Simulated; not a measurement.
Tubes are rolled from the relaxed BAs monolayer (P-6m2, bond 1.95 Å, gap on the mesh 0.76 eV), with B inside where it is buckled; atoms and period are relaxed, and energies count from the flat sheet.

The calculation used DFT PBE, scalar-relativistic, plane waves, PAW.

Cutoff 420 eV; k points 1×1×14 on the computed 12-atom cell (Γ-centred); Gaussian smearing, width 0.05 eV; no spin polarisation.

Start ((3,3)):

```
B As
1.0
    13.80000    0.00000    0.00000
     0.00000   14.30000    0.00000
     0.00000    0.00000    3.38416
B As
6 6
Direct
  0.69057 0.56694 0.50000
  0.53522 0.69274 0.00000
  0.34464 0.62580 0.50000
  0.30943 0.43306 0.00000
  0.46478 0.30726 0.50000
  0.65536 0.37420 0.00000
  0.65536 0.62580 0.00000
  0.46478 0.69274 0.50000
  0.30943 0.56694 0.00000
  0.34464 0.37420 0.50000
  0.53522 0.30726 0.00000
  0.69057 0.43306 0.50000
```

Task: Relax it.

Result: The free energy falls by 144 meV/atom.

| Quantity | Value |
| --- | --- |
| excess energy (meV/atom) | 108.6 |
| period (Å) | 3.367 |
| mean diameter (Å) | 5.72 |
| gap on the mesh (eV) | 1.60 |
| highest filled level or Fermi level under vacuum (eV) | 5.34 |

Relaxed structure:
```yaml
crystal:
  lattice:
    - [13.80000, 0.00000, 0.00000]
    - [0.00000, 14.30000, 0.00000]
    - [0.00000, 0.00000, 3.36689]
  atoms:
    - { symbol: B, position: [0.67954, 0.56229, 0.50000] }
    - { symbol: B, position: [0.53389, 0.68101, 0.00000] }
    - { symbol: B, position: [0.35436, 0.61878, 0.50000] }
    - { symbol: B, position: [0.32046, 0.43771, 0.00000] }
    - { symbol: B, position: [0.46611, 0.31899, 0.50000] }
    - { symbol: B, position: [0.64564, 0.38122, 0.00000] }
    - { symbol: As, position: [0.67151, 0.63916, 0.00000] }
    - { symbol: As, position: [0.46088, 0.71268, 0.50000] }
    - { symbol: As, position: [0.28937, 0.57368, 0.00000] }
    - { symbol: As, position: [0.32849, 0.36084, 0.50000] }
    - { symbol: As, position: [0.53912, 0.28732, 0.00000] }
    - { symbol: As, position: [0.71063, 0.42632, 0.50000] }
```

The run took 36 s on 4 threads of Intel(R) Xeon(R) 6975P-C (Granite Rapids), on a shared host, peak memory 1.6 GiB.